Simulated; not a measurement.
# CrN (F-43m): phonons with LDA

Aim: the phonons of CrN with LDA.

Everything below comes from runs of the program. Logs are shortened: lines on timing, memory, paths and dates and some standing lists are left out, and cuts for length are marked.

## 1. The crystal as given

Symmetry: F-43m, No. 216, cubic system. The conventional cell has a = 4.753 Å, b = 4.753 Å, c = 4.753 Å, α = 90.00°, β = 90.00°, γ = 90.00°. Cr (site symmetry -43m) is surrounded by 4 N at 2.06 Å. N (site symmetry -43m) is surrounded by 4 Cr at 2.06 Å.

The cell comes from a database or a generator and needn't be the stable form of this composition.

## 2. Phonons, LDA, collinear spin, ferromagnetic start

Contents of input.yaml:

```yaml
crystal:
  lattice:
    - [0.0, 2.37642005, 2.37642005]
    - [2.37642005, 0.0, 2.37642005]
    - [2.37642005, 2.37642005, 0.0]
  atoms:
    - { symbol: Cr, position: [0.0, 0.0, 0.0], spin: 3.0 }
    - { symbol: "N", position: [0.25, 0.25, 0.25] }
hamiltonian:
  xc: lda
  pseudopotentials: { kind: paw }
magnetization:
  spin_polarized: true
kpoints:
  mp_grid: { grid: [7, 7, 7] }
scf:
  occupations: { method: fermi_dirac, width: 0.05 }
phonons:
  method: dfpt
```

Potentials or basis: built-in PAW.

Command:

```bash
dft run input.yaml --threads 2 --pin off --max-ram 5632MiB --backend cpu --events-out ev --progress --plain --runs-dir out
```

Standard output:

```text
Warning: RAYON_NUM_THREADS=2 ignored (pool sized by the plan → 2); use --threads N
zone centre: on kpoints.mp_grid the ground state, and the responses unless they are solved on pairs of k-points, stand on 40 of the mesh's 343 k-points, reduced under 8 symmetry operations, with k and −k counted as one. Each operation leaves every solved displacement unchanged or reverses it
Engine: dft, x86_64-unknown-linux-gnu
Pseudopotentials: kind: paw
Pseudopotential: Cr, paw, valence charge 14, recommended cutoff 420 eV (normal), Cr.paw
Pseudopotential: N, paw, valence charge 5, recommended cutoff 420 eV (normal), N.paw
Functional definition: SPW92
  exchange = slater_x
  correlation = pw_c
Crystal: 2 atoms, lattice volume = 26.841 Å³
Basis set: ecut = 420 eV, 531 PW (Γ), exchange–correlation on 48×48×48 points (8 copies of the dense FFT grid, shifted against one another)
Bands: 15, of which v1, the nominal top of the filled ones, is band 10 counted from 1 (9 counted from 0)
Symmetry: 24 space group operations
Space group: F-43m (ITA 216), of the structure as read, at distance tolerance 3.0e-5 Å
Magnetic group: BNS 216.74 (UNI 1576), of the structure as read, at distance tolerance 3.0e-5 Å
k-points: 20 of 343 (time reversal used)
Non-local potential: Cr, projectors of the file, l = 0: 3, l = 1: 2, l = 2: 3, l = 3: 1
Non-local potential: N, projectors of the file, l = 0: 2, l = 1: 2, l = 2: 1
PAW form: soft (Blöchl's): semilocal exchange-correlation on the pseudo side does not see the compensation charge
PAW frozen core: Cr, regenerated for the run's functional, and the local potential with it (the file was generated under x = pbe(κ = 0.804, μ = 0.2195149727645171), c = pbe(β = 0.06672455060314922))
PAW frozen core: N, regenerated for the run's functional, and the local potential with it (the file was generated under x = pbe(κ = 0.804, μ = 0.2195149727645171), c = pbe(β = 0.06672455060314922))
PAW one-centre angular grid: Cr, 590 points (default); XC on 64 Gauss nodes
PAW one-centre angular grid: N, 110 points (default); XC on 64 Gauss nodes
Initial density: superposition of atomic densities (chi_scale 0.1, normalization cell, long waves kept (reshape's long-wave potential 0.00 eV rms))
Starting moments: Σ|m| = 3 μB on 1 of 2 sites
Initial wavefunctions: pseudopotential atomic-orbital guess
Functional: x = slater, c = lda
SCF 1 converged in 11 iterations: F = -3696.831508 eV  dr2 = 1.74e-9
a single point of the input's cell can leave the moments in the input for a lower state (scf.lower_state_search): this run first made a single point of its cell. This run's own SCFs start from the density of the state that the single point found, with the moments in the input. The single point stayed on the moments in the input.
k-points: 40 of 343 (irreducible under 8 space group operations, time reversal used)
Initial density: read from a saved state, or passed on in memory by an earlier SCF of this step, an earlier step, the calling program or the single point that the run made first
Stability of the state it starts from, as read at its close in the collinear treatment: not read negative (Ritz values of 1 − χ₀K, real part plus size of imaginary part, from 0.76 to 0.82, by its mixing steps under the symmetry group of the SCF that read it); its run was given moments
Starting moments: Σ|m| = 3 μB on 1 of 2 sites; this step starts from the density that it was given
iter 1 solved again at ethr=1.90e-8 eV; its pass at ethr=3.10e-3 eV (dr2=3.61e-6 eV) is discarded
SCF iter   1: F=—  HF=-3696.831503 eV  |F-HF|=—  |Δ(HF+E_count)|=         —  Δρ=7.76e-7 (↑7.76e-7 ↓7.30e-7)  dr2=5.16e-11  dr2_m=1.26e-10  M=2.297 μB ∫|m|=2.652 μB  β_m=0.65  ethr=1.90e-8  ⟨swp⟩=3.0  Hψ=8646  notcnv=0
eigensolver tolerance schedule: the retry pair's looser diagonalisation over-reported the residual by 69927.62 of it (diagonalisation noise at 0.75 of the residual, at the tolerance the schedule requests for it); recorded, not acted on — ethr = c·dr2/N_el stays at c = 1.0e-1
preconditioner: auto → none  [metal: Δε(μ)=0.098 eV  Ē_g=9.065 eV  σ=0.050 eV  W_gap=0.44  n_scr=0 (ndim 8)  ℏωp=23.8 eV  f_vac=0.001  D(μ)=1.15/eV (n_scr^D=14)]
SCF iter   2: F=—  HF=-3696.831508 eV  |F-HF|=—  |Δ(HF+E_count)|=   4.85e-6  Δρ=3.28e-7 (↑1.56e-7 ↓3.28e-7)  dr2=3.16e-11  dr2_m=8.12e-12  M=2.297 μB ∫|m|=2.652 μB  β_m=0.53  ethr=1.00e-12  ⟨swp⟩=2.0  Hψ=1979  notcnv=0
SCF iter   3: F=—  HF=-3696.831508 eV  |F-HF|=—  |Δ(HF+E_count)|=  4.73e-11  Δρ=2.57e-7 (↑2.57e-7 ↓2.22e-7)  dr2=1.00e-12  dr2_m=1.37e-11  M=2.297 μB ∫|m|=2.652 μB  β_m=0.66  ethr=1.00e-12  ⟨swp⟩=1.6  Hψ=1283  notcnv=0
SCF iter   4: F=—  HF=-3696.831508 eV  |F-HF|=—  |Δ(HF+E_count)|=  3.05e-11  Δρ=6.67e-8 (↑6.67e-8 ↓5.89e-8)  dr2=4.57e-12  dr2_m=2.82e-14  M=2.297 μB ∫|m|=2.652 μB  β_m=0.55  ethr=1.00e-12  ⟨swp⟩=1.0  Hψ=1200  notcnv=0
SCF iter   5: F=—  HF=-3696.831508 eV  |F-HF|=—  |Δ(HF+E_count)|=  4.09e-12  Δρ=2.96e-8 (↑2.96e-8 ↓1.39e-8)  dr2=2.75e-13  dr2_m=7.23e-14  M=2.297 μB ∫|m|=2.652 μB  β_m=0.78  ethr=1.00e-12  ⟨swp⟩=1.0  Hψ=1200  notcnv=0
SCF iter   6: F=-3696.831508 eV  HF=-3696.831508 eV  |F-HF|=2.27e-12  |Δ(HF+E_count)|=  2.27e-12  Δρ=4.20e-8 (↑4.20e-8 ↓3.12e-8)  dr2=1.64e-12  dr2_m=8.19e-15  M=2.297 μB ∫|m|=2.652 μB  ethr=1.00e-12  ⟨swp⟩=3.0  Hψ=3848  notcnv=0
SCF 2 converged in 6 iterations: F = -3696.831508 eV  dr2 = 1.64e-12
DFPT response loops at Γ: preconditioner auto → Kerker (q_TF=auto, 2.576 Å⁻¹) (partly filled bands, converged f_vac=0.001); β = 1.00, the filter's whole step (`scf.mixing.beta` (0.30) is not read by the response loops under this deck's `scf.mixing.preconditioner`; to damp them name `kerker` or `kerker_dos`, under which they read `scf.mixing.beta`, and type it under 1.00, their step now; both keys bind the ground state too); Broyden in place of MSR1
SCF converged after 6 iterations
Magnetization: 2.2974 μB (10.6487 up, 8.3513 down)
Absolute magnetization: 2.6516 μB (∫|ρ↑−ρ↓|, with the PAW one-centre terms)
Spin contamination: 0.0531 ħ² per cell (⟨S²⟩ above its minimum at these occupations)
Per-site moments (μB) at R_I (Å): [(2.0304037675138344, 0.8489415550121079), (-0.16499571164676027, 0.8489415550121079)]
Free energy (F): -3696.831508 eV
Harris-Foulkes:  -3696.831508 eV  (|F-HF|=2.27e-12)
Internal energy: -3696.821556 eV  (E = F + TS)
E sigma→0 (E₀):  -3696.826532 eV
Entropy (-TS):   -0.009952 eV (-4.976 meV/atom)
Fermi energy:    9.705430 eV
--- Per-component energies (eV) ---
  E_band       = -273.334260
  E_kinetic    = 461.496452
  E_local      = -1906.490610  (includes V_loc(G=0)·N_el)
  E_nonlocal   = 130.713004
  E_hartree    = 773.553363
  E_xc         = -193.314601
  E_vxc        = -247.569308  (∫ρ·V_xc dr)
  E_paw        = -1258.226380  (= ΣΔE_a)
  E_vpaw       = -258.590953  (= ΣTr[D̂ρ^β])
  E_aug_tail   = 0.000386  (compensation charges beyond the density's cutoff)
  E_ewald      = -1704.998340
  E_core_change = 0.445169  (= ΣΔE_core)
  E_smearing   = -0.009952  (= −TS)
  E_closure    = 0.000000  (closes the sum)
  Σ components = -3696.831508   (vs F -3696.831508, Δ=0.00e0)
--- Band table (eV; the first three rows and the last of 80) ---
  k-point 0 ↑: bands = ["-62.8562", "-34.4883", "-34.4883", "-34.4883", "-5.1847", "5.1375", "5.1375", "5.1375", "8.3486", "8.3486", "11.3817", "12.5315", "12.5315", "12.5315", "22.6684"]
  k-point 1 ↑: bands = ["-62.8552", "-34.4995", "-34.4900", "-34.4900", "-5.0137", "4.8554", "5.2279", "5.2279", "8.3162", "8.3162", "11.4829", "12.3676", "12.3676", "12.6488", "21.1071"]
  k-point 2 ↑: bands = ["-62.8529", "-34.5245", "-34.4938", "-34.4938", "-4.6148", "4.4512", "5.4018", "5.4018", "8.3597", "8.3597", "10.3675", "11.9147", "11.9147", "14.1523", "18.9791"]
  k-point 39 ↓: bands = ["-60.4646", "-32.2189", "-32.2055", "-32.1876", "-4.0839", "5.0287", "5.7539", "6.4842", "9.2069", "10.4222", "11.1815", "11.6602", "12.4113", "17.8914", "19.6589"]
--- Phonons (Γ-DFPT): 2 representative perturbations + reference, on 40 of 343 k-points (Σ response iterations 6) ---
  k mesh reduced under 8 symmetry operations, with k and −k counted as one. Each operation leaves every solved displacement unchanged or reverses it
  ASR residual: 8.265e-4 → 0.000e0 eV/Å²; symmetrization residual: 8.150e-7 eV/Å²
  ASR residual per site (eV/Å²): 8.26e-4 4.76e-5
  Γ frequencies (cm⁻¹): 0.00 0.00 0.00 365.74 365.74 365.74
  non-analytic LO–TO correction: not included (Born effective charges unavailable; polar crystals: no LO–TO splitting at Γ)
```

It took 7 s on 2 threads of Intel Xeon at 2.70GHz, shared host; peak memory 0.43 GiB.

Results:

* Free energy: -3696.8315 eV
* Band gap on the k mesh: none (metal or under the smearing width)
* Net moment: 2.30 μB per cell
* Absolute moment: 2.65 μB per cell
* Site moments: Cr +2.03; N -0.16 μB
* Highest phonon frequency at Γ: 366 cm⁻¹

Levels at points of the mesh, in eV from the Fermi level:
Spin up:
```csv
k point,band 7,band 8,band 9,band 10,band 11,band 12,band 13,band 14,band 15
"(0.00, 0.00, 0.00)",-4.57,-4.57,-1.36,-1.36,1.68,2.83,2.83,2.83,12.96
```
Spin down:
```tsv
k point	band 5	band 6	band 7	band 8	band 9	band 10	band 11	band 12
(0.00, 0.00, 0.00)	-14.95	-3.99	-3.99	-3.99	0.96	0.96	1.99	3.92
```

Phonon frequencies in cm⁻¹ (negative: imaginary):
| q point | frequencies |
| --- | --- |
| (0.000, 0.000, 0.000) | 0 0 0 366 366 366 |

Caveat: a cell with one magnetic atom can't hold antiferromagnetic order, which such compounds often take; the PAW data sets come from PBE, with cores solved anew for the run's functional, which leaves a small shift of forces and pressure. With open d or f shells a metallic result of LDA can be an artefact of self-interaction; +U or a hybrid may open a gap.
